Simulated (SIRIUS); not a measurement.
# HgO (P6/mmm) in SIRIUS: reference runs

Reference runs on HgO: the cell as given.

Program: SIRIUS 7.10.0. These are calculated values, not measurements. Logs are shortened: lines on timing, memory, paths and dates and some standing lists are left out, and cuts for length are marked. The log counts tension as positive stress, the text compression.

## Step 1: The crystal as given

It takes space group P6/mmm (No. 191, hexagonal). Conventional cell: a = 4.278 Å, b = 4.278 Å, c = 4.966 Å, α = 90.00°, β = 90.00°, γ = 120.00°. Hg (site symmetry 6/mmm) is surrounded by 6 O at 2.47 Å and 2 Hg at 2.48 Å. Around Hg (site symmetry 6/mmm) lie 2 Hg at 2.48 Å. O (site symmetry -6m2) is surrounded by 3 O at 2.47 Å and 3 Hg at 2.47 Å.

The cell was built by a generator and needn't be a form met in nature.

## Step 2: Single point, PBE

File sirius.json:

```json
{
  "control": {
    "processing_unit": "cpu",
    "verbosity": 2,
    "num_bands_to_print": 37,
    "print_forces": true,
    "print_stress": true
  },
  "parameters": {
    "electronic_structure_method": "pseudopotential",
    "xc_functionals": ["XC_GGA_X_PBE", "XC_GGA_C_PBE"],
    "gk_cutoff": 9.2,
    "pw_cutoff": 18.4,
    "ngridk": [7, 7, 6],
    "shiftk": [0, 0, 0],
    "smearing": "fermi_dirac",
    "smearing_width": 0.0018374661,
    "num_bands": 37,
    "num_mag_dims": 0,
    "num_dft_iter": 100,
    "energy_tol": 1e-08,
    "density_tol": 1e-06
  },
  "iterative_solver": {
    "type": "davidson",
    "min_tolerance": 1e-09,
    "tolerance_scale": [0.1, 0.25]
  },
  "mixer": {
    "type": "anderson",
    "beta": 0.7,
    "max_history": 8
  },
  "settings": {
    "tol_ne": 1e-10,
    "pseudo_grid_cutoff": 6.5
  },
  "unit_cell": {
    "lattice_vectors": [
      [8.08339186168, 0.0, 0.0],
      [-4.04169593084, 7.000422700892, 0.0],
      [0.0, 0.0, 9.385115472991]
    ],
    "atom_coordinate_units": "lattice",
    "atom_types": ["Hg", "O"],
    "atom_files": {
      "Hg": "Hg.json",
      "O": "O.json"
    },
    "atoms": {
      "Hg": [
        [0.0, 0.0, 0.0],
        [0.0, 0.0, 0.5]
      ],
      "O": [
        [0.33333333, 0.66666667, 0.0],
        [0.66666667, 0.33333333, 0.0]
      ]
    }
  }
}
```

Potentials or basis: PseudoDojo 0.4.1 PBE standard (scalar relativistic).

Run with:

```bash
upf_to_json Hg.upf
upf_to_json O.upf
OMP_NUM_THREADS=1 sirius.scf --input=sirius.json --output=out.json --task=0
```

The program printed:

```text
[info] SIRIUS version : 7.10.0
[info] number of MPI ranks           : 1
[info] MPI grid                      : 1 1
[info] maximum number of OMP threads : 1
[fft] FFT context for density and potential
[fft] =====================================
[fft]   comm size                             : 1
[fft]   plane wave cutoff                     : 18.4
[fft]   grid size                             : 50 50 60   total : 150000
[fft]   grid limits                           : -24 25   -24 25   -29 30
[fft]   number of G-vectors within the cutoff : 27979
[fft]   local number of G-vectors             : 27979
[fft]   number of G-shells                    : 2764
[fft] FFT context for coarse grid
[fft] =====================================
[fft]   comm size                             : 1
[fft]   plane wave cutoff                     : 18.4
[fft]   grid size                             : 50 50 60   total : 150000
[fft]   grid limits                           : -24 25   -24 25   -29 30
[fft]   number of G-vectors within the cutoff : 27979
[fft]   local number of G-vectors             : 27979
[fft]   number of G-shells                    : 2764
[unit cell] lattice vectors
[unit cell]   a1 :       8.0833918617      0.0000000000      0.0000000000
[unit cell]   a2 :      -4.0416959308      7.0004227009      0.0000000000
[unit cell]   a3 :       0.0000000000      0.0000000000      9.3851154730
[unit cell] reciprocal lattice vectors
[unit cell]   b1 :       0.7772956470      0.4487718510     -0.0000000000
[unit cell]   b2 :       0.0000000000      0.8975437021      0.0000000000
[unit cell]   b3 :       0.0000000000     -0.0000000000      0.6694840703
[unit cell] unit cell volume :       531.07702984 [a.u.^3]
[unit cell] 1/sqrt(omega)    :         0.04339316
[unit cell] MT volume        :         0.00000000 ( 0.00%)
[unit cell] IT volume        :       531.07702984 (100.00%)
[unit cell] number of atom types : 2
[unit cell] type id : 0 symbol : Hg mt_radius :  12.610000 num_atoms : 2
[unit cell] type id : 1 symbol :  O mt_radius :   9.350000 num_atoms : 2
[unit cell] total number of atoms : 4
[unit cell] number of symmetry classes : 3
[unit cell] number of PAW atoms : 0
[unit cell] atom id  type id  class id             position                      vector_field
[unit cell] ------------------------------------------------------------------------------------------
[unit cell]      0        0        0      0.00000   0.00000   0.00000      0.00000   0.00000   0.00000
[unit cell]      1        0        1      0.00000   0.00000   0.50000      0.00000   0.00000   0.00000
[unit cell]      2        1        2      0.33333   0.66667   0.00000      0.00000   0.00000   0.00000
[unit cell]      3        1        2      0.66667   0.33333   0.00000      0.00000   0.00000   0.00000
[unit cell] atom id         position (Cartesian, a.u.)
[unit cell] ---------------------------------------------
[unit cell]      0       0.000000    0.000000    0.000000
[unit cell]      1       0.000000    0.000000    4.692558
[unit cell]      2      -0.000000    4.666948    0.000000
[unit cell]      3       4.041696    2.333474    0.000000
[unit cell] class id : 0 atom id : 0
[unit cell] class id : 1 atom id : 1
[unit cell] class id : 2 atom id : 2 3
[unit cell] minimum bond length:     4.666948
[unit cell] total number of pseudo wave-functions: 28
[sym] space group number   : 191
[sym] international symbol : P6/mmm
[sym] Hall symbol          : -P 6 2
[sym] space group transformation matrix :
[sym]   1.0000  0.0000  0.0000
[sym]   0.0000  1.0000  0.0000
[... 332 lines left out ...]
[diagonalize] ik:    2   -3.917054   -3.903525   -2.029410   -2.014485   -2.014478   -2.007950   -2.002105   -2.002101   -0.331665   -0.289620   -0.053004    0.018412    0.022355    0.052404    0.066515    0.088037    0.089786    0.110859    0.119933    0.120674    0.133727    0.181555    0.226828    0.233620    0.270054    0.295407    0.298828    0.419713    0.435766    0.495867    0.524337    0.676927    0.705778    0.752673    0.769361    0.804991    0.822568
[diagonalize] ik:    3   -3.917054   -3.903525   -2.029410   -2.014490   -2.014479   -2.007950   -2.002108   -2.002102   -0.321038   -0.300410   -0.052862    0.016120    0.022016    0.062717    0.076977    0.085049    0.091676    0.095960    0.119529    0.120621    0.140409    0.159111    0.244826    0.246029    0.260362    0.300771    0.306376    0.395250    0.409820    0.506597    0.514689    0.670061    0.687002    0.754700    0.755443    0.806379    0.823860
[diagonalize] ik:    4   -3.917054   -3.903525   -2.029411   -2.014483   -2.014478   -2.007950   -2.002104   -2.002101   -0.334402   -0.286696   -0.053056    0.019453    0.022253    0.049241    0.061298    0.087769    0.088878    0.118164    0.120119    0.120653    0.132166    0.196110    0.221657    0.227758    0.272329    0.287146    0.298178    0.422582    0.450292    0.496056    0.518247    0.698564    0.705794    0.769538    0.781978    0.787713    0.790668
[diagonalize] ...
[diagonalize] ik:   27   -3.917039   -3.903541   -2.025555   -2.014443   -2.014433   -2.011982   -2.002157   -2.002151   -0.320954   -0.300285    0.035580    0.046574    0.052318    0.059841    0.064067    0.068048    0.068140    0.082136    0.086016    0.088809    0.113338    0.165588    0.185661    0.248048    0.250438    0.269845    0.306423    0.368209    0.445065    0.540279    0.602579    0.685520    0.691701    0.742791    0.790255    0.844537    0.896023
[diagonalize] ik:   28   -3.917039   -3.903541   -2.025556   -2.014436   -2.014431   -2.011983   -2.002153   -2.002150   -0.334141   -0.286630    0.037403    0.045891    0.050954    0.056107    0.059942    0.063692    0.069078    0.069409    0.083650    0.086140    0.145851    0.151550    0.200701    0.246724    0.269502    0.271123    0.287899    0.345362    0.500020    0.552711    0.623253    0.682575    0.729564    0.745026    0.745617    0.797870    0.831602
[diagonalize] ik:   29   -3.917039   -3.903541   -2.025555   -2.014441   -2.014434   -2.011983   -2.002156   -2.002151   -0.324362   -0.296697    0.035667    0.046418    0.053614    0.058962    0.060691    0.067805    0.069713    0.081261    0.083391    0.087630    0.110865    0.177319    0.187655    0.248006    0.257779    0.266772    0.296649    0.363951    0.460136    0.523257    0.610050    0.679815    0.730374    0.759141    0.790939    0.820797    0.825491
[diagonalize] ik:   30   -3.917039   -3.903541   -2.025555   -2.014443   -2.014435   -2.011982   -2.002157   -2.002152   -0.316915   -0.304081    0.034457    0.046729    0.052605    0.058506    0.066401    0.066762    0.071189    0.083187    0.086036    0.088387    0.098847    0.183807    0.195239    0.245113    0.248707    0.265118    0.300417    0.364946    0.445601    0.512744    0.610233    0.675090    0.725362    0.765883    0.786995    0.857699    0.865614
[diagonalize] ik:   31   -3.917039   -3.903541   -2.025555   -2.014441   -2.014437   -2.011982   -2.002156   -2.002154   -0.315470   -0.305249    0.033491    0.046770    0.053944    0.056578    0.065730    0.067209    0.074960    0.082939    0.085005    0.087055    0.090332    0.198439    0.209901    0.240152    0.251645    0.256167    0.292021    0.359832    0.457701    0.484737    0.624375    0.657102    0.782039    0.790963    0.810038    0.814935    0.837438
[find] Charges and magnetic moments
[find] --------------------------------------------------------------------------------
[find] total charge          : 52.000000
[find] Energy
[find] --------------------------------------------------------------------------------
[find] valence_eval_sum               :     -37.13983279
[find] <rho|V^{XC}>                   :     -49.48794223
[find] <rho|E^{XC}>                   :     -63.28496082
[find] <mag|B^{XC}>                   :       0.00000000
[find] <rho|V^{H}>                    :     219.88415679
[find] one-electron contribution      :    -207.53604735 (Ha),    -415.07209469 (Ry)
[find] hartree contribution           :     109.94207839
[find] xc contribution                :     -63.28496082
[find] ewald contribution             :    -205.15472640
[find] PAW contribution               :       0.00000000
[find] smearing (-TS)                 :      -0.00100444
[find] SCF correction                 :      -0.00000233
[find] Total energy                   :    -366.03365850 (Ha),    -732.06731701 (Ry)
[find] Free energy (E-TS)             :    -366.03466294 (Ha),    -732.06932588 (Ry)
[find] band gap (eV)                  :       0.00000000
[find] Efermi                         :       0.28807095
[find] iteration : 15, RMS : 1.940781670995e-08, energy difference : -3.684931471071e-09
[find] Hartree energy of density residual : 3.893020075632e-14
[find] bands are converged : true
[find] iterative solver converged : true
[find] converged after 16 SCF iterations!
[find] Charges and magnetic moments
[find] --------------------------------------------------------------------------------
[find] total charge          : 52.000000
[find] Energy
[find] --------------------------------------------------------------------------------
[find] valence_eval_sum               :     -37.13983279
[find] <rho|V^{XC}>                   :     -49.48794223
[find] <rho|E^{XC}>                   :     -63.28496082
[find] <mag|B^{XC}>                   :       0.00000000
[find] <rho|V^{H}>                    :     219.88415679
[find] one-electron contribution      :    -207.53604735 (Ha),    -415.07209469 (Ry)
[find] hartree contribution           :     109.94207839
[find] xc contribution                :     -63.28496082
[find] ewald contribution             :    -205.15472640
[find] PAW contribution               :       0.00000000
[find] smearing (-TS)                 :      -0.00100444
[find] SCF correction                 :      -0.00000233
[find] Total energy                   :    -366.03365850 (Ha),    -732.06731701 (Ry)
[find] Free energy (E-TS)             :    -366.03466294 (Ha),    -732.06932588 (Ry)
[find] band gap (eV)                  :       0.00000000
[find] Efermi                         :       0.28807095
[ground_state] === stress tensor components [kbar] ===
[ground_state] === stress_kin ===
[ground_state] -42770.776988    0.000000    0.000000
[ground_state]     0.000000-42770.776989    0.000000
[ground_state]     0.000000    0.000000-43468.735163
[ground_state] === stress_har ===
[ground_state] -15538.014031   -0.000000   -0.000000
[ground_state]    -0.000000-15538.014031   -0.000000
[ground_state]    -0.000000   -0.000000-29830.526259
[ground_state] === stress_ewald ===
[ground_state] 46265.039120    0.000000    0.000000
[ground_state]     0.00000046265.039121    0.000000
[ground_state]     0.000000    0.00000021123.107786
[ground_state] === stress_vloc ===
[ground_state] 11530.779917   -0.000000   -0.000000
[ground_state]    -0.00000011530.779917    0.000000
[ground_state]    -0.000000    0.00000050900.056271
[ground_state] === stress_xc ===
[ground_state] -7291.079522    0.000000    0.000000
[ground_state]     0.000000-7291.079522    0.000000
[ground_state]     0.000000    0.000000-7310.140455
[ground_state] === stress_core ===
[ground_state] 15924.106070    0.000000    0.000000
[ground_state]     0.00000015924.106070    0.000000
[ground_state]     0.000000    0.00000015940.869391
[ground_state] === stress_nonloc ===
[ground_state] -8043.091351   -0.000000    0.000000
[ground_state]    -0.000000-8043.091352    0.000000
[ground_state]     0.000000    0.000000-7607.523620
[ground_state] === stress_us_nl ===
[ground_state] -8043.091351   -0.000000    0.000000
[ground_state]    -0.000000-8043.091352    0.000000
[ground_state]     0.000000    0.000000-7607.523620
[ground_state] === stress_total ===
[ground_state]    76.963214    0.000000    0.000000
[ground_state]     0.000000   76.963214    0.000000
[ground_state]     0.000000    0.000000 -252.892050
[ground_state] ==== total Forces in Ha/bohr =====
[ground_state] atom:    0, force:       0.0000000      0.0000000      0.0000000
[ground_state] atom:    1, force:       0.0000000      0.0000000      0.0000000
[ground_state] atom:    2, force:      -0.0000000      0.0000000      0.0000000
[ground_state] atom:    3, force:       0.0000000      0.0000000     -0.0000000
[ground_state] ==== ultrasoft contribution from Qij =====
[ground_state] atom:    0, force:       0.0000000      0.0000000      0.0000000
[ground_state] atom:    1, force:       0.0000000      0.0000000      0.0000000
[ground_state] atom:    2, force:       0.0000000      0.0000000      0.0000000
[ground_state] atom:    3, force:       0.0000000      0.0000000      0.0000000
[ground_state] ==== non-local contribution from Beta-projector =====
[ground_state] atom:    0, force:       0.0000000      0.0000000      0.0000000
[ground_state] atom:    1, force:       0.0000000      0.0000000      0.0000000
[ground_state] atom:    2, force:      -0.0000000      0.0000000      0.0000000
[ground_state] atom:    3, force:       0.0000000      0.0000000     -0.0000000
[ground_state] ==== contribution from local potential =====
[ground_state] atom:    0, force:       0.0000000      0.0000000      0.0000000
[ground_state] atom:    1, force:       0.0000000      0.0000000      0.0000000
[ground_state] atom:    2, force:       0.0000000     -0.0000000      0.0000000
[ground_state] atom:    3, force:      -0.0000000      0.0000000      0.0000000
[ground_state] ==== contribution from core density =====
[ground_state] atom:    0, force:       0.0000000      0.0000000      0.0000000
[ground_state] atom:    1, force:       0.0000000      0.0000000      0.0000000
[ground_state] atom:    2, force:       0.0000000      0.0000000      0.0000000
[ground_state] atom:    3, force:      -0.0000000      0.0000000      0.0000000
[ground_state] ==== Ewald forces from ions =====
[ground_state] atom:    0, force:       0.0000000      0.0000000      0.0000000
[ground_state] atom:    1, force:       0.0000000      0.0000000      0.0000000
[ground_state] atom:    2, force:       0.0000000      0.0000000      0.0000000
[ground_state] atom:    3, force:       0.0000000     -0.0000000      0.0000000
[~DFT_ground_state] local op. applied: 46673
[~DFT_ground_state] evp. work count: 5169.48
[~DFT_ground_state] number of iterative solver steps: 1844
```

Wall time 10 min (1 thread of Arm Neoverse N1, shared host); peak memory 0.8 GiB.

Results:

- Free energy: -9960.3106 eV
- Pressure: 3.3 GPa
- Band gap on the k mesh: none (metal or under the smearing width)

The run has no spin-orbit coupling, so splittings on Hg are missing.
